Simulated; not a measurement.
# ThTeO (PbFCl-type structure)

The computed numbers are results of PBE, scalar-relativistic (no spin polarisation) in a plane-wave PAW code at 420 eV, Γ-centred 8×8×4 mesh, 0.05 eV Gaussian smearing. The datasets are the program's generated set soft_2.

```xyz
6
Lattice="4.0365 0.0000 0.0000 0.0000 4.0365 0.0000 0.0000 0.0000 9.1256" Properties=species:S:1:pos:R:3 pbc="T T T"
Th    2.0183    0.0000    1.3205
Th    0.0000    2.0183    7.8051
O     0.0000    0.0000    0.0000
O     2.0183    2.0183    0.0000
Te    2.0183    0.0000    6.1615
Te    0.0000    2.0183    2.9641
```

The Crystallography Open Database holds a cell of this formula and space group, from which this one stands far in volume, proportions or bonds. The database's entry of this formula in the relaxed cell's space group, P4/nmm, has axes of 4.117 × 4.117 × 7.529 Å and 21.27 Å³/atom (2012), the relaxed one 4.037 × 4.037 × 9.126 Å and 24.78.

The cell is relaxed to zero pressure at this level.

Elastic constants come from the stress of slightly strained cells with relaxed atoms, in GPa, Voigt order xx, yy, zz, yz, xz, xy in the Cartesian frame of the vectors above.

```
149.55  29.12   9.51   0.00   0.00   0.00
 29.12 149.55   9.51   0.00   0.00   0.00
  9.51   9.51   6.50   0.00   0.00   0.00
  0.00   0.00   0.00  13.26   0.00   0.00
  0.00   0.00   0.00   0.00  13.26   0.00
  0.00   0.00   0.00   0.00   0.00  53.03
```

Q: Work out the Voigt, Reuss and Hill moduli.

A: Voigt: K = (C11 + C22 + C33 + 2(C12 + C13 + C23))/9 = 45 GPa, G = (C11 + C22 + C33 − C12 − C13 − C23 + 3(C44 + C55 + C66))/15 = 33 GPa. Reuss, from the compliances S = C⁻¹: K = 6.4 GPa, G = 10.9 GPa. Hill means: K = 26 GPa, G = 22 GPa.

Q: And Young's modulus, Poisson's ratio, Pugh's ratio and the anisotropy?

A: E = 9KG/(3K + G) = 51 GPa, ν = (3K − 2G)/(6K + 2G) = 0.17, K/G = 1.16 (under the 1.75 that Pugh's rule, made for metals, takes as the line between brittle and ductile), universal anisotropy index 5G_V/G_R + K_V/K_R − 6 = 16.2. The eigenvalues of C are 5.5, 13.3, 13.3, 53, 120, 180 GPa, all positive.

Voigt's and Reuss's shear moduli differ by over a factor of two, so their mean gives no reliable sound velocity or Debye temperature.

It ran for 4.8 min on 4 threads of Arm Neoverse V2, on a shared host, peak memory 0.88 GiB.

 Spin–orbit coupling, which matters for such heavy elements, is left out. The structure is layered, and this functional has no dispersion term, so the layers' spacing is poorly fixed, often too long, and so is what hangs on it.

The elastic tensor describes stiff slabs held together weakly: C11 is 149.55 GPa but C33 only 6.50 GPa, and the Reuss bulk modulus of 6.4 GPa is low because hydrostatic pressure mainly closes the gap between slabs. Within a slab, strongly polar Th–O bonds and the adjoining Th–Te contacts resist in-plane strain; across the gap, tellurium layers face each other with little bonding.

This softness probably doesn't carry over to real ThTeO. In the PbFCl type, the metal normally also has a capping anion from the neighbouring slab, but here that Te lies too far from Th to bond. The relaxed c axis of 9.126 Å, against 7.529 Å in the database, thus reflects a lost interslab link. Missing dispersion may contribute, but so large an expansion, together with a shortened a axis, suggests that the Th dataset should be checked too. The positive eigenvalues show only that this expanded cell resists small homogeneous strains, and Pugh's ratio, built from averages over such unlike directions, says little about brittleness.
